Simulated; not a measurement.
# CaGaN: the cost of one run

Program: an electronic-structure code. Level of theory: DFT PBE, scalar-relativistic, plane waves, PAW, unless a step names another level. These are calculated values, not measurements.

5 further runs of the same task are left out: 5 set aside as unsound or not needed.

### Step 1. What the formula suggests

Pauling electronegativities: Ca 1.00, Ga 1.81, N 3.04 (spread 2.04). The formula balances with common oxidation states: Ca +2, Ga +1, N -3. Tabulated atomic sizes suggest about 17 Å³/atom. 37 candidates were drawn, by swapping species into database cells of other compounds, at random by space group and Wyckoff sites, or by hand, as the table says:

| name | made from | space group no. | Wyckoff sites | atoms (primitive cell) | V (Å³/atom) |
| --- | --- | --- | --- | --- | --- |
| c01 | random | 131 | Ca 2c; Ga 2d; N 2e | 6 | 20.6 |
| c02 | database cell of TaMoN | 129 | Ca 2c; Ga 2c; N 2c | 6 | 14.5 |
| c03 | random | 38 | Ca 2a, 2b; Ga 2b, 2b; N 4e | 6 | 19.1 |
| c04 | database cell of LuCoC | 123 | Ca 1d; Ga 1a; N 1c | 3 | 16.3 |
| c05 | database cell of CsCN | 9 | Ca 4a; Ga 4a; N 4a | 6 | 22.8 |
| c06 | random | 12 | Ca 2a; Ga 2b; N 2c | 3 | 17.8 |
| c07 | random | 65 | Ca 2a; Ga 2c; N 2d | 3 | 17.5 |
| c08 | random | 107 | Ca 4b; Ga 2a, 2a; N 4b | 6 | 17.0 |
| c09 | database cell of EuAgBi | 194 | Ca 2a; Ga 2d; N 2c | 6 | 18.0 |
| c10 | random | 74 | Ca 4a; Ga 4d; N 4c | 6 | 17.4 |
| c11 | random | 194 | Ca 2b; Ga 2c; N 2a | 6 | 20.2 |
| c12 | random | 107 | Ca 2a; Ga 2a; N 2a | 3 | 19.2 |
| c13 | random | 65 | Ca 4k; Ga 4i; N 4g | 6 | 17.0 |
| c14 | random | 38 | Ca 2b; Ga 2b; N 2b | 3 | 21.5 |
| c15 | database cell of NaSnSb | 186 | Ca 2b; Ga 2b; N 2a | 6 | 21.4 |
| c16 | random | 123 | Ca 1a; Ga 1b; N 1c | 3 | 19.6 |
| c17 | random | 10 | Ca 1g; Ga 1d; N 1c | 3 | 17.3 |
| c18 | database cell of HoCdIn | 164 | Ca 2c; Ga 2d; N 2d | 6 | 17.7 |
| c19 | random | 3 | Ca 1a; Ga 1b; N 1b | 3 | 21.0 |
| c20 | random | 187 | Ca 1a, 1d; Ga 2g; N 1c, 1b | 6 | 18.2 |
| c21 | database cell of TbCuGe | 187 | Ca 1a; Ga 1f; N 1d | 3 | 17.7 |
| c22 | random | 65 | Ca 2c; Ga 2a; N 2d | 3 | 21.0 |
| c23 | random | 166 | Ca 6c; Ga 6c; N 6c | 6 | 20.0 |
| c24 | random | 12 | Ca 4f; Ga 2b, 2d; N 4h | 6 | 19.2 |
| c25 | database cell of MgNiH | 123 | Ca 1a; Ga 1d; N 1c | 3 | 15.7 |
| c26 | random | 22 | Ca 4c; Ga 4b; N 4d | 3 | 17.0 |
| c27 | database cell of PdPtAu | 156 | Ca 1a; Ga 1b; N 1c | 3 | 17.0 |
| c28 | database cell of ErCuSi | 194 | Ca 2a; Ga 2c; N 2d | 6 | 18.0 |
| c29 | database cell of PrAlZn | 12 | Ca 4i; Ga 4i; N 4i | 6 | 19.7 |
| c30 | database cell of CoSbSe | 10 | Ca 1h, 1a; Ga 2n; N 2m | 6 | 14.6 |
| c31 | random | 160 | Ca 3a; Ga 3a; N 3a | 3 | 17.5 |
| c32 | database cell of KCN | 8 | Ca 2a; Ga 2a; N 2a | 3 | 16.0 |
| c33 | random | 129 | Ca 2a; Ga 2c; N 2b | 6 | 20.5 |
| c34 | database cell of YAlSi | 63 | Ca 4c; Ga 4a; N 4c | 6 | 19.0 |
| c35 | database cell of FeNiB | 69 | Ca 8i; Ga 8h; N 8f | 6 | 16.1 |
| c36 | random | 187 | Ca 1f; Ga 1c; N 1b | 3 | 20.0 |
| c37 | random | 123 | Ca 1c; Ga 1b; N 1a | 3 | 20.0 |

### Step 2. Screening run of c02

input.yaml

```yaml
crystal:
  lattice:
    - [3.25124358, 0.0, 0.0]
    - [0.0, 3.25124358, 0.0]
    - [0.0, 0.0, 8.23099636]
  atoms:
    - { symbol: Ca, position: [0.0, 0.5, 0.33500001] }
    - { symbol: Ca, position: [0.5, 0.0, 0.66499999] }
    - { symbol: Ga, position: [0.0, 0.5, 0.89999998] }
    - { symbol: Ga, position: [0.5, 0.0, 0.10000002] }
    - { symbol: "N", position: [0.0, 0.5, 0.61699998] }
    - { symbol: "N", position: [0.5, 0.0, 0.38300002] }
basis:
  ecutwfc: 420
kpoints:
  mp_grid: { grid: [4, 4, 2] }
hamiltonian:
  xc: pbe
scf:
  occupations: { method: gaussian, width: 0.15 }
  lower_state_search: "off"
output:
  forces: true
  stress: true
  eigenvalues: true
relax:
  adjacent_minimum: "off"
  f_tol: 0.08
  max_steps: 16
  cell: { stress_tol: 0.8 }
```

On the command line:

```sh
> dft run input.yaml --threads 1 --pin off --max-ram 2560MiB --backend cpu --events-out ev --progress --plain --runs-dir out
```

Q: Estimate wall time and peak memory on 1 thread of Arm Neoverse V2, shared host.

About 23 s, with a peak of 0.36 GiB.
